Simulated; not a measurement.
The elements of this relaxed trial crystal are hidden behind letters.

```
lattice vectors (Å)
   6.8994    0.0000    0.0000
   0.0000    6.8994    0.0000
   0.0000    0.0000    6.8994
fractional positions
X 0.7500 0.5000 0.0000
X 0.5000 0.0000 0.7500
X 0.0000 0.7500 0.5000
X 0.0000 0.2500 0.5000
X 0.2500 0.5000 0.0000
X 0.5000 0.0000 0.2500
Z 0.5000 0.7500 0.0000
Z 0.7500 0.0000 0.5000
Z 0.0000 0.5000 0.7500
Z 0.2500 0.0000 0.5000
Z 0.0000 0.5000 0.2500
Z 0.5000 0.2500 0.0000
```

These are results of DFT PBE, scalar-relativistic, plane waves, PAW, not measurements. The final run on the 12-atom cell used 420 eV, a Γ-centred 6×6×6 mesh, 0.01 eV smearing and no spin polarisation.

- Space group: Pm-3n (No. 223)
- Conventional cell: a = 6.899 Å
- Volume per atom: 27.37 Å³
- Density: 3.06 g/cm³
- Energy over the elements: +0.225 eV/atom
- Gap on the 6×6×6 mesh of the 12-atom cell: 0.14 eV

Energies are uncorrected and count from the elements' standard states at the same level.

Task: X is a p-block element of period 3 and Z is a p-block element of period 4. Which elements are they?

Result: X = Si, Z = Ge, so the formula is SiGe. Density times volume gives a mean mass of 3.06 × 27.37/1.6605 = 50.4 u per atom, and this set has 50.4 u. Si has 4 Ge at 2.44 Å; around Ge lie 4 Si at 2.44 Å. Other sets within the hints have nearly the same mass, so mass alone doesn't settle it; this one was computed.

Kohn–Sham gaps at this level usually fall short of measured ones. Symmetry constrained the relaxation, so the result can be a saddle point. Another cell of SiGe relaxed alike, in P4_2/mnm, lies 109 meV/atom lower, so this cell isn't the stable form at this level.

Wall-clock times, where recorded: PBE single point (12 atoms), 9.3 s; PBE cell relaxation (3 runs, 8 to 12 atoms), 65 s to 3.1 min each. They ran on one thread of Arm Neoverse V1 or Intel Xeon Platinum 8375C (Ice Lake). Launch command: `dft run input.yaml --threads 1 --pin off --max-ram 2560MiB --backend cpu --events-out ev --progress --plain --runs-dir out`. Each time covers all that its run computed. The hosts were shared, and the program was a development build.
